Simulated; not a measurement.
**A sheet of InSb under strain**

A free-standing layer, 2 atoms in a cell of 4.645 × 4.645 Å at 120° (honeycomb type), 0.78 Å between its outer nuclei, built from a prototype, its stability not tested in these runs. The program: PBE+D3(BJ), PAW, 420 eV, 6×6×1 mesh. It is strained by x per cent equally along both axes, atoms relaxed; y is the tensile stress along x per length. The small cell can't ripple, as a free sheet would under compression.

| x (%) | y (N/m) |
| --- | --- |
| -4.0 | -1.87 |
| -2.0 | ? |
| 0.0 | 0.00 |
| 2.0 | 0.76 |
| 4.0 | 1.39 |
| 7.0 | 1.91 |

Question: Fit y = c1 x + c2 x² to the other rows, give the stiffness, and predict the missing row.

Answer: Least squares on the rows shown. y = 0.4022 x − 0.01783 x². The stiffness C11 + C12 is 100 c1 = 40 N/m, and the parabola would peak at x = 11 %, far outside the rows, so that is no strength. With a term in x³ added, the coefficient of x becomes 0.4196, 4 % more, which shows how far this figure hangs on the form. At x = -2.0 the fit asked for gives -0.88 N/m. The run gave -0.89 N/m, so the fit is 0.01 N/m too high, within the rms miss on the fitted rows (0.04 N/m).

Where the gap has closed, the smearing of 0.02 eV or less is narrow for a metal on this mesh.

Wall times with 2 atoms in the input, where recorded: PBE+D3(BJ) relaxation (5 runs), 20 to 31 s each on one thread of Intel Xeon 6975P-C (Granite Rapids); PBE+D3(BJ) cell relaxation, 39 s on one thread of Arm Neoverse V1. This isn't a like-for-like benchmark. The hosts were shared, so the times are rough. The program was a development build.
